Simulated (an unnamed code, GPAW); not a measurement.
# Geometry or basis: what sets the conductance of benzene-1,4-diamine between two Au chains

Wanted: T(E) of benzene-1,4-diamine between two Au chains at a relaxed geometry in two programs, beside the unrelaxed structure.

Program: GPAW 26.7.0 and the unnamed code. Level of theory: unnamed-code plane waves; relaxation of the junction with the lead ends held; PAW set soft_1, in the first sound run; inputs show where later runs differ. Results are calculated unless marked as measured.

### 1. Set-up

The cell holds 28 atoms: 12 Au, 8 H, 2 N and 6 C. Cell: a = 10.798 Å, b = 10.077 Å, c = 36.731 Å, α = 90.0°, β = 90.0°, γ = 90.0°. Regions: left lead, 6 atoms (6 Au); channel, 16 atoms (8 H, 2 N and 6 C); right lead, 6 atoms (6 Au). Vacuum lies along a and b. The structure is stacked along c, and the current runs across the ab planes.

### 2. Relaxing the atoms

Transmission follows bond lengths closely, so the atoms between the held lead ends are relaxed first, from a slightly shaken start that lets symmetry break.

The input, input.yaml:

```yaml
crystal:
  lattice:
    - [10.7977112678, 0.0, 0.0]
    - [0.0, 10.076545488, 0.0]
    - [0.0, 0.0, 36.7308764916]
  atoms:
    - { symbol: Au, position: [0.5, 0.5, 0.0353925668] }
    - { symbol: Au, position: [0.5, 0.5, 0.1061777004] }
    - { symbol: Au, position: [0.5, 0.5, 0.176962834] }
    - { symbol: Au, position: [0.5, 0.5, 0.2477479676] }
    - { symbol: Au, position: [0.4966469297, 0.5003910802, 0.318344434] }
    - { symbol: Au, position: [0.4985435387, 0.5008673734, 0.3900764904] }
    - { symbol: H, position: [0.4218930121, 0.3190164687, 0.426187494] }
    - { symbol: H, position: [0.5767962329, 0.3254967269, 0.4255786579] }
    - { symbol: "N", position: [0.5019586424, 0.3708088689, 0.4331993078] }
    - { symbol: C, position: [0.4977636645, 0.4278624821, 0.467032373] }
    - { symbol: H, position: [0.7055130497, 0.4436656944, 0.4705502092] }
    - { symbol: H, position: [0.2947622518, 0.4465903151, 0.470121236] }
    - { symbol: C, position: [0.6129398846, 0.4721770363, 0.4818791186] }
    - { symbol: C, position: [0.3880314829, 0.4706189373, 0.4843813835] }
    - { symbol: C, position: [0.6120734563, 0.5300565212, 0.5161000902] }
    - { symbol: C, position: [0.3868868298, 0.5336529547, 0.5171660171] }
    - { symbol: H, position: [0.6995016502, 0.55659193, 0.52991855] }
    - { symbol: H, position: [0.2987967724, 0.5562293716, 0.5279853594] }
    - { symbol: C, position: [0.4976557732, 0.5726881622, 0.5336543983] }
    - { symbol: "N", position: [0.5035612736, 0.6209707201, 0.5688285153] }
    - { symbol: H, position: [0.5751555791, 0.6794913719, 0.5724915349] }
    - { symbol: H, position: [0.4197987306, 0.6763677368, 0.5727712757] }
    - { symbol: Au, position: [0.4970837991, 0.5057773085, 0.6115168883] }
    - { symbol: Au, position: [0.5009987141, 0.4987514122, 0.6810636896] }
    - { symbol: Au, position: [0.5, 0.5, 0.7522520324] }
    - { symbol: Au, position: [0.5, 0.5, 0.823037166] }
    - { symbol: Au, position: [0.5, 0.5, 0.8938222996] }
    - { symbol: Au, position: [0.5, 0.5, 0.9646074332] }
kpoints:
  mp_grid: { grid: [1, 1, 2] }
hamiltonian:
  xc: pbe
  pseudopotentials: { kind: paw, paw: { folder: soft_1 } }
scf:
  occupations: { method: fermi_dirac, width: 0.1 }
relax:
  f_tol: 0.03
  max_steps: 80
  constraints: [{ sites: [0, 1, 2, 3, 24, 25, 26, 27] }]
```

Command:

```sh
dft run input.yaml --threads 4 --pin off --max-ram 8192MiB --backend cpu --events-out ev --progress --plain --runs-dir out
```

Numbers of over 12 decimals in the logs are rounded to 6 here.

The log of the run:

```text
Engine: dft, aarch64-unknown-linux-gnu
Pseudopotentials: kind: paw
Pseudopotential: Au, paw, valence charge 19, recommended cutoff 420 eV (normal), soft_1/Au.paw
Pseudopotential: H, paw, valence charge 1, recommended cutoff 420 eV (normal), soft_1/H.paw
Pseudopotential: N, paw, valence charge 5, recommended cutoff 420 eV (normal), soft_1/N.paw
Pseudopotential: C, paw, valence charge 4, recommended cutoff 420 eV (normal), soft_1/C.paw
Functional definition: PBE
  parameter kappa = 0.804
  parameter beta = 0.066725
  exchange = pbe_x(kappa = kappa, mu = beta*pi^2/3)
  correlation = pbe_c(beta = beta)
Crystal: 28 atoms, lattice volume = 3996.453 Å³
Basis set: ecut = 420 eV, 78115 PW (Γ), exchange–correlation on 150×144×500 points (8 copies of the dense FFT grid, shifted against one another)
Bands: 163, of which v1, the nominal top of the filled ones, is band 135 counted from 1 (134 counted from 0)
Symmetry: 1 space group operations
Space group: P1 (ITA 1), of the structure as read, at distance tolerance 1.6e-4 Å
k-points: 2
Non-local potential: Au, projectors of the file, l = 0: 3, l = 1: 2, l = 2: 2, l = 3: 1
Non-local potential: H, projectors of the file, l = 0: 2, l = 1: 1
Non-local potential: N, projectors of the file, l = 0: 2, l = 1: 2, l = 2: 1
Non-local potential: C, projectors of the file, l = 0: 2, l = 1: 2, l = 2: 1
PAW form: soft (Blöchl's): semilocal exchange-correlation on the pseudo side does not see the compensation charge
PAW one-centre angular grid: Au, 590 points (default); XC on 64 Gauss nodes
PAW one-centre angular grid: H, 110 points (default); XC on 64 Gauss nodes
PAW one-centre angular grid: N, 110 points (default); XC on 64 Gauss nodes
PAW one-centre angular grid: C, 110 points (default); XC on 64 Gauss nodes
Initial density: superposition of atomic densities (neutral atoms: chi_scale 0, normalization atom)
Initial wavefunctions: pseudopotential atomic-orbital guess
Functional: x = pbe(κ = 0.804, μ = 0.219515), c = pbe(β = 0.066725)
SCF iter   1: F=—  HF=-160208.386789 eV  |F-HF|=—  |Δ(HF+E_count)|=         —  Δρ=2.72e-2  dr2=3.77e1  ethr=3.10e-3  ⟨swp⟩=7.0  Hψ=1377  notcnv=0  defer=20
preconditioner: auto → LDOS  [metal: Δε(μ)=0.145 eV  Ē_g=6.980 eV  σ=0.100 eV  W_gap=0.35  n_scr=348 (ndim 8)  ℏωp=7.6 eV  f_vac=0.804  D(μ)=18.03/eV (n_scr^D=54)  β→1.0]
SCF iter   2: F=—  HF=-160200.010784 eV  |F-HF|=—  |Δ(HF+E_count)|=    8.38e0  Δρ=1.66e-2  dr2=9.49e0  ethr=3.10e-3  ⟨swp⟩=5.0  Hψ=790  notcnv=0  defer=30
SCF iter   3: F=—  HF=-160198.192696 eV  |F-HF|=—  |Δ(HF+E_count)|=    1.82e0  Δρ=5.64e-3  dr2=1.67e0  ethr=3.10e-3  ⟨swp⟩=5.0  Hψ=807  notcnv=0  defer=20
SCF iter   4: F=—  HF=-160197.945229 eV  |F-HF|=—  |Δ(HF+E_count)|=   2.47e-1  Δρ=1.08e-3  dr2=5.34e-2  ethr=6.17e-4  ⟨swp⟩=3.0  Hψ=581  notcnv=0  defer=30
SCF iter   5: F=—  HF=-160197.946984 eV  |F-HF|=—  |Δ(HF+E_count)|=   1.76e-3  Δρ=4.34e-4  dr2=1.41e-2  ethr=1.98e-5  ⟨swp⟩=2.0  Hψ=567  notcnv=0  defer=30
SCF iter   6: F=—  HF=-160197.946392 eV  |F-HF|=—  |Δ(HF+E_count)|=   5.92e-4  Δρ=1.44e-4  dr2=1.18e-3  ethr=5.24e-6  ⟨swp⟩=2.0  Hψ=486  notcnv=0  defer=30
SCF iter   7: F=—  HF=-160197.946964 eV  |F-HF|=—  |Δ(HF+E_count)|=   5.73e-4  Δρ=5.31e-5  dr2=2.02e-4  ethr=4.36e-7  ⟨swp⟩=2.0  Hψ=468  notcnv=0  defer=30
SCF iter   8: F=—  HF=-160197.947130 eV  |F-HF|=—  |Δ(HF+E_count)|=   1.66e-4  Δρ=2.36e-5  dr2=4.08e-5  ethr=7.50e-8  ⟨swp⟩=2.0  Hψ=444  notcnv=0  defer=30
SCF iter   9: F=-160197.947153 eV  HF=-160197.947151 eV  |F-HF|=1.93e-6  |Δ(HF+E_count)|=   2.04e-5  Δρ=1.06e-5  dr2=9.65e-6  ethr=8.33e-9  ⟨swp⟩=4.0  Hψ=1048  notcnv=0
SCF 1 converged in 9 iterations: F = -160197.947153 eV  dr2 = 9.65e-6
  greatest PAW one-centre occupation: 1.000 electrons in one spin orbital (limit 2), on the Au atom at site 4 (counted from 0), in its partial waves of l = 0
relax step   1: F+E_penalty+E_count = -160197.94715254 eV  Δ(F+E_penalty+E_count) = +0.000e0 eV  max|allowed force component| = 3.554e0 eV/Å  Δτ_max = 0.0000 Å  (9 SCF iters, dr2 threshold 2.25e-5 eV, accepted)
Initial density: handed on by an earlier stage of this run
Initial wavefunctions: those handed on with the density
iter 1 solved again at ethr=1.30e-4 eV; its pass at ethr=3.10e-3 eV (dr2=3.52e-1 eV) is discarded
SCF iter   1: F=—  HF=-160199.007200 eV  |F-HF|=—  |Δ(HF+E_count)|=         —  Δρ=3.60e-3  dr2=4.43e-1  ethr=1.30e-4  ⟨swp⟩=2.0  Hψ=1173  notcnv=0  defer=30
eigensolver tolerance schedule calibrated: the retry pair's looser diagonalisation under-reported the residual by θ = 0.20 (0.15/decade); ethr = c·dr2/N_el runs at the constant in force after the calibration composes with the one it found (an armed cap, an earlier calibration), c = 4.5e-2
preconditioner: auto → LDOS  [metal: Δε(μ)=0.093 eV  Ē_g=7.037 eV  σ=0.100 eV  W_gap=0.23  n_scr=348 (ndim 8)  ℏωp=7.7 eV  f_vac=0.815  D(μ)=13.29/eV (n_scr^D=28)  β→1.0]
SCF iter   2: F=—  HF=-160198.981203 eV  |F-HF|=—  |Δ(HF+E_count)|=   2.60e-2  Δρ=1.80e-3  dr2=1.69e-1  ethr=7.40e-5  ⟨swp⟩=3.0  Hψ=616  notcnv=0  defer=30
SCF iter   3: F=—  HF=-160198.939797 eV  |F-HF|=—  |Δ(HF+E_count)|=   4.14e-2  Δρ=6.65e-4  dr2=2.94e-2  ethr=2.81e-5  ⟨swp⟩=3.0  Hψ=671  notcnv=0  defer=30
SCF iter   4: F=—  HF=-160198.933970 eV  |F-HF|=—  |Δ(HF+E_count)|=   5.83e-3  Δρ=1.38e-4  dr2=1.71e-3  ethr=4.91e-6  ⟨swp⟩=3.0  Hψ=478  notcnv=0  defer=30
SCF iter   5: F=—  HF=-160198.934339 eV  |F-HF|=—  |Δ(HF+E_count)|=   3.69e-4  Δρ=5.58e-5  dr2=3.62e-4  ethr=2.85e-7  ⟨swp⟩=2.0  Hψ=472  notcnv=0  defer=30
SCF iter   6: F=—  HF=-160198.934484 eV  |F-HF|=—  |Δ(HF+E_count)|=   1.45e-4  Δρ=2.96e-5  dr2=1.05e-4  ethr=6.05e-8  ⟨swp⟩=2.0  Hψ=483  notcnv=0  defer=30
SCF iter   7: F=-160198.934518 eV  HF=-160198.934523 eV  |F-HF|=4.61e-6  |Δ(HF+E_count)|=   3.85e-5  Δρ=1.29e-5  dr2=2.13e-5  ethr=1.67e-8  ⟨swp⟩=2.0  Hψ=1057  notcnv=0
SCF 2 converged in 7 iterations: F = -160198.934518 eV  dr2 = 2.13e-5
  greatest PAW one-centre occupation: 1.000 electrons in one spin orbital (limit 2), on the Au atom at site 2 (counted from 0), in its partial waves of l = 0
relax step   2: F+E_penalty+E_count = -160198.93451825 eV  Δ(F+E_penalty+E_count) = -9.874e-1 eV  max|allowed force component| = 1.422e0 eV/Å  Δτ_max = 0.1956 Å  (7 SCF iters, dr2 threshold 1.00e-4 eV, accepted)
iter 1 solved again at ethr=2.40e-4 eV; its pass at ethr=3.10e-3 eV (dr2=6.48e-1 eV) is discarded
SCF iter   1: F=—  HF=-160199.325478 eV  |F-HF|=—  |Δ(HF+E_count)|=         —  Δρ=5.81e-3  dr2=6.60e-1  ethr=2.40e-4  ⟨swp⟩=1.0  Hψ=1339  notcnv=0  defer=30
[...]
relax step   9: F+E_penalty+E_count = -160200.13333531 eV  Δ(F+E_penalty+E_count) = -4.820e-2 eV  max|allowed force component| = 1.497e-1 eV/Å  Δτ_max = 0.1944 Å  (6 SCF iters, dr2 threshold 2.29e-5 eV, accepted)
relax step  10: F+E_penalty+E_count = -160200.15547002 eV  Δ(F+E_penalty+E_count) = -2.213e-2 eV  max|allowed force component| = 2.214e-1 eV/Å  Δτ_max = 0.1774 Å  (7 SCF iters, dr2 threshold 1.20e-5 eV, accepted)
relax step  11: F+E_penalty+E_count = -160200.17011181 eV  Δ(F+E_penalty+E_count) = -1.464e-2 eV  max|allowed force component| = 1.688e-1 eV/Å  Δτ_max = 0.1233 Å  (6 SCF iters, dr2 threshold 2.63e-5 eV, accepted)
relax step  12: F+E_penalty+E_count = -160200.17767951 eV  Δ(F+E_penalty+E_count) = -7.568e-3 eV  max|allowed force component| = 7.810e-2 eV/Å  Δτ_max = 0.1026 Å  (6 SCF iters, dr2 threshold 1.66e-5 eV, accepted)
relax step  13: F+E_penalty+E_count = -160200.18313527 eV  Δ(F+E_penalty+E_count) = -5.456e-3 eV  max|allowed force component| = 8.707e-2 eV/Å  Δτ_max = 0.1591 Å  (8 SCF iters, dr2 threshold 1.31e-6 eV, accepted)
relax step  14: F+E_penalty+E_count = -160200.18903111 eV  Δ(F+E_penalty+E_count) = -5.896e-3 eV  max|allowed force component| = 1.089e-1 eV/Å  Δτ_max = 0.1749 Å  (8 SCF iters, dr2 threshold 1.62e-6 eV, accepted)
relax step  15: F+E_penalty+E_count = -160200.19271982 eV  Δ(F+E_penalty+E_count) = -3.689e-3 eV  max|allowed force component| = 6.789e-2 eV/Å  Δτ_max = 0.1956 Å  (7 SCF iters, dr2 threshold 1.19e-5 eV, accepted)
relax step  16: F+E_penalty+E_count = -160200.19534958 eV  Δ(F+E_penalty+E_count) = -2.630e-3 eV  max|allowed force component| = 4.299e-2 eV/Å  Δτ_max = 0.0643 Å  (6 SCF iters, dr2 threshold 1.79e-6 eV, accepted)
relax step  17: F+E_penalty+E_count = -160200.19734679 eV  Δ(F+E_penalty+E_count) = -1.997e-3 eV  max|allowed force component| = 4.559e-2 eV/Å  Δτ_max = 0.1014 Å  (8 SCF iters, accepted)
relax step  18: F+E_penalty+E_count = -160200.19840546 eV  Δ(F+E_penalty+E_count) = -1.059e-3 eV  max|allowed force component| = 5.217e-2 eV/Å  Δτ_max = 0.1156 Å  (8 SCF iters, accepted)
relax step  19: F+E_penalty+E_count = -160200.19878430 eV  Δ(F+E_penalty+E_count) = -3.788e-4 eV  max|allowed force component| = 4.687e-2 eV/Å  Δτ_max = 0.0975 Å  (6 SCF iters, dr2 threshold 2.72e-6 eV, accepted)
relax step  20: F+E_penalty+E_count = -160200.19906623 eV  Δ(F+E_penalty+E_count) = -2.819e-4 eV  max|allowed force component| = 2.426e-2 eV/Å  Δτ_max = 0.0369 Å  (6 SCF iters, dr2 threshold 1.77e-6 eV, accepted)
iter 1 solved again at ethr=2.20e-10 eV; its pass at ethr=3.10e-3 eV (dr2=5.94e-7 eV) is discarded
SCF iter   1: F=—  HF=-160200.199132 eV  |F-HF|=—  |Δ(HF+E_count)|=         —  Δρ=2.44e-6  dr2=5.93e-7  ethr=2.20e-10  ⟨swp⟩=1.0  Hψ=768  notcnv=0  defer=28
preconditioner: auto → LDOS  [insulator: Δε(μ)=0.274 eV  Ē_g=6.940 eV  σ=0.100 eV  W_gap=0.54  n_scr=348 (ndim 8)  ℏωp=7.7 eV  f_vac=0.814  D(μ)=9.97/eV (n_scr^D=18)  ε∞_Penn≈2.2  β→1.0]
SCF iter   2: F=—  HF=-160200.199067 eV  |F-HF|=—  |Δ(HF+E_count)|=   6.55e-5  Δρ=3.92e-6  dr2=1.42e-6  ethr=2.20e-10  ⟨swp⟩=3.0  Hψ=561  notcnv=0  defer=28
SCF iter   3: F=-160200.199067 eV  HF=-160200.199067 eV  |F-HF|=3.86e-8  |Δ(HF+E_count)|=   2.81e-7  Δρ=9.16e-7  dr2=8.73e-8  ethr=3.70e-11  ⟨swp⟩=3.0  Hψ=1196  notcnv=0
SCF 21 converged in 3 iterations: F = -160200.199067 eV  dr2 = 8.73e-8
relax step  21: F+E_penalty+E_count = -160200.19906660 eV  Δ(F+E_penalty+E_count) = -3.651e-7 eV  max|allowed force component| = 2.431e-2 eV/Å  Δτ_max = 0.0000 Å  (3 SCF iters, accepted)
SCF converged after 3 iterations
Free energy (F): -160200.199067 eV
Harris-Foulkes:  -160200.199067 eV  (|F-HF|=3.86e-8)
Internal energy: -160199.846367 eV  (E = F + TS)
E sigma→0 (E₀):  -160200.022717 eV
Entropy (-TS):   -0.352700 eV (-12.596 meV/atom)
Fermi energy:    -3.889023 eV
--- Per-component energies (eV) ---
  E_band       = -8110.078805
  E_kinetic    = 7843.675055
  E_local      = -90509.103566  (includes V_loc(G=0)·N_el)
  E_nonlocal   = 1397.744728
  E_hartree    = 40862.940804
  E_xc         = -3029.495912
  E_vxc        = -3687.815261  (∫ρ·V_xc dr)
  E_paw        = -117657.001460  (= ΣΔE_a)
  E_vpaw       = -4880.472713  (= ΣTr[D̂ρ^β])
  E_aug_tail   = 0.013100  (compensation charges beyond the density's cutoff)
  E_ewald      = 891.380884
  E_smearing   = -0.352700  (= −TS)
  E_closure    = 0.000000  (closes the sum)
  Σ components = -160200.199067   (vs F -160200.199067, Δ=0.00e0)
--- Forces (eV/Å), atoms counted from 1 ---
  atom   1  Au     0.00135098    -0.00813674     0.04477181
  atom   2  Au     0.00143971    -0.00108106    -0.12363367
  atom   3  Au    -0.01436124     0.08955786     0.27294224
  atom   4  Au     0.01005128    -0.08566004    -0.02674682
  atom   5  Au    -0.00098208    -0.00355257    -0.00231332
  atom   6  Au     0.00838302     0.00645183    -0.00714108
  atom   7  H      0.01368883     0.00596199     0.00332476
  atom   8  H     -0.02431388     0.01345050     0.00175023
  atom   9  N      0.00272765    -0.02279191     0.00084755
  atom  10  C      0.00428813     0.00528938     0.01573558
  atom  11  H     -0.00542006     0.00016275     0.00221618
  atom  12  H      0.00390227     0.00160824     0.00270436
  atom  13  C     -0.00166887     0.00285150     0.00504402
  atom  14  C     -0.00062160     0.00188295     0.00684256
  atom  15  C     -0.00377562    -0.00068390    -0.00263919
  atom  16  C      0.00175895    -0.00377281    -0.00741609
  atom  17  H     -0.00109262    -0.00082584    -0.00126763
  atom  18  H      0.00470670    -0.00073155    -0.00207159
  atom  19  C     -0.00271776    -0.00495840    -0.01637154
  atom  20  N     -0.00091655     0.00540314     0.00348924
  atom  21  H     -0.00385555    -0.00069467    -0.00145058
  atom  22  H      0.00416207    -0.00134658    -0.00416030
  atom  23  Au     0.00728521    -0.00652851     0.00159866
  atom  24  Au    -0.00180934     0.00633045     0.00193240
  atom  25  Au    -0.00437868     0.08307045     0.02654187
  atom  26  Au     0.00116107    -0.09157986    -0.27325654
  atom  27  Au     0.00109985     0.00203184     0.12305428
  atom  28  Au    -0.00008261     0.00823874    -0.04454147
  max |Σ_I F_I| component: 2.14e-4 eV/Å
--- Relaxed structure (21 steps of the walk, 21 accepted, 0 SCFs on fresh bases) ---
  F+E_penalty+E_count = -160200.19906660 eV   max|allowed force component| = 2.431e-2 eV/Å
  atoms:
    - { symbol: Au, position: [0.5, 0.5, 0.0353925668] }
    - { symbol: Au, position: [0.5, 0.5, 0.106178] }
    - { symbol: Au, position: [0.5, 0.5, 0.176962834] }
    - { symbol: Au, position: [0.5, 0.5, 0.2477479676] }
    - { symbol: Au, position: [0.484494, 0.608160, 0.312413] }
    - { symbol: Au, position: [0.494752, 0.502550, 0.375215] }
    - { symbol: H, position: [0.433763, 0.326671, 0.424094] }
    - { symbol: H, position: [0.585834, 0.340966, 0.423957] }
    - { symbol: N, position: [0.505061, 0.392014, 0.427973] }
    - { symbol: C, position: [0.500972, 0.446537, 0.464225] }
    - { symbol: H, position: [0.699424, 0.470859, 0.468504] }
    - { symbol: H, position: [0.301458, 0.436838, 0.468494] }
    - { symbol: C, position: [0.610335, 0.482094, 0.482185] }
    - { symbol: C, position: [0.387731, 0.463085, 0.482183] }
    - { symbol: C, position: [0.606606, 0.532113, 0.517560] }
    - { symbol: C, position: [0.384001, 0.513080, 0.517563] }
    - { symbol: H, position: [0.692878, 0.558423, 0.531237] }
    - { symbol: H, position: [0.294926, 0.524314, 0.531248] }
    - { symbol: C, position: [0.493366, 0.548687, 0.535520] }
    - { symbol: N, position: [0.489288, 0.603376, 0.571748] }
    - { symbol: H, position: [0.561473, 0.667428, 0.575761] }
    - { symbol: H, position: [0.409268, 0.655806, 0.575618] }
    - { symbol: Au, position: [0.495823, 0.493535, 0.624749] }
    - { symbol: Au, position: [0.501950, 0.389206, 0.687764] }
    - { symbol: Au, position: [0.5, 0.5, 0.7522520324] }
    - { symbol: Au, position: [0.5, 0.5, 0.823037166] }
    - { symbol: Au, position: [0.5, 0.5, 0.8938222996] }
    - { symbol: Au, position: [0.5, 0.5, 0.964607] }
```

It took 7.7 min on 4 threads of Arm Neoverse V1, shared host; peak memory 5.8 GiB; 30 min of CPU time.

The steps of the relaxation:

```tsv
step	energy less that of the first step (eV)	largest force component (eV/Å)
1	0.0000	3.5539
2	-0.9874	1.4217
3	-1.2939	0.5955
4	-1.5056	0.4019
5	-1.7404	0.3983
6	-1.9453	0.3480
7	-2.0638	0.2575
8	-2.1380	0.2045
9	-2.1862	0.1497
10	-2.2083	0.2214
11	-2.2230	0.1688
12	-2.2305	0.0781
13	-2.2360	0.0871
14	-2.2419	0.1089
15	-2.2456	0.0679
16	-2.2482	0.0430
17	-2.2502	0.0456
18	-2.2513	0.0522
19	-2.2516	0.0469
20	-2.2519	0.0243
21	-2.2519	0.0243
```

The atoms that moved most (Å):

```tsv
atom	dx	dy	dz	length
Au24	0.010	-1.104	0.246	1.131
Au5	-0.131	1.086	-0.218	1.115
Au6	-0.041	0.017	-0.546	0.548
Au23	-0.014	-0.123	0.486	0.502
H18	-0.042	-0.322	0.120	0.346
H11	-0.066	0.274	-0.075	0.292
N9	0.033	0.214	-0.192	0.289
H22	-0.114	-0.207	0.105	0.258
```

Numbers from this step:

| Item | Value |
| --- | --- |
| free energy | -160200.1991 eV |
| smearing term TS | 0.3527 eV |
| symmetry operations | 1 |

The relaxation lowered the energy of the cell by 2.25 eV.

(Part 1 of 4 ends here.)

[Logs are printed without paths, hosts, clocks, repeated set-up lines and the standing remarks that a program may print on its own settings, such as how far it seeks lower states.]

[Hosts, paths, dates, database ids (printed as entryN), source tags and the programs' standing remarks are cut or masked in the printed files.]
